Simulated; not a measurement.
## CuO: the effect of functional

Crystal: CuO.

```
Cu O
1.0
     3.17550    0.00000    0.00000
     0.00000    3.17550    0.00000
     0.00000    0.00000    4.64953
Cu O
2 2
Direct
  0.00000 0.00000 0.00000
  0.50000 0.50000 0.00000
  0.50000 0.00000 0.26700
  0.00000 0.50000 0.73300
```

The cell was built by a generator and needn't be a form met in nature.

Alike in all runs:

```yaml
Program: an electronic-structure code
Potentials_or_basis: built-in PAW
k_mesh: 5 × 5 × 4
Occupations: fermi-dirac, width 0.05 eV
Spin: no spin polarisation
```

| functional | cutoff | pressure (GPa) | largest force (eV/Å) |
| --- | --- | --- | --- |
| LDA | 420 eV (not typed: the program's choice for these potentials) | 3.9 | 1.69 |
| PBEsol | 420 eV (not typed: the program's choice for these potentials) | 9.9 | 1.31 |
| RPBE | 420 eV (not typed: the program's choice for these potentials) | 21.5 | 0.67 |
| revPBE | 420 eV (not typed: the program's choice for these potentials) | 20.3 | 0.74 |
| BLYP | 420 eV (not typed: the program's choice for these potentials) | 22.4 | 0.60 |
| r2SCAN | 500 eV (not typed: the program's choice for these potentials) | ? | ? |
| HSE06 | 420 eV (not typed: the program's choice for these potentials) | 11.0 | 1.81 |
| PBE0 | 420 eV (not typed: the program's choice for these potentials) | 10.8 | 1.87 |
| r2SCAN0 | 500 eV (not typed: the program's choice for these potentials) | 7.0 | 2.17 |

Q: What does the run with functional r2SCAN give?

A: Pressure 10.3 GPa; largest force 1.46 eV/Å.

Caveats: all runs use coarse meshes; the run has no spin polarisation; the PAW data sets come from PBE, with cores solved anew for the run's functional, which leaves a small shift of forces and pressure; forces of over 1 eV/Å show positions far from the minimum, so gaps and moduli don't describe the material at rest (some runs); the thresholds are loose for stress (some runs).

Runs at the PBE level aren't shown here.

Time and hardware: 9 timed runs behind this (inputs of 4 atoms) took 2.7 s to 3.1 min of wall time each (median 3.9 s), on 2 threads of Arm Neoverse V2. Among them: PBEsol band structure, 2.7 s; RPBE band structure, 2.8 s; LDA band structure, 3.9 s; r2SCAN band structure, 5.3 s; PBE0 single point, 30 s; HSE06 band structure, 3.1 min. Launch command: `dft run input.yaml --threads 2 --pin off --max-ram 5632MiB --backend cpu --events-out ev --progress --plain --runs-dir out`. The times give a sense of scale, and aren't a controlled comparison. The hosts were shared, and the program was a development build.
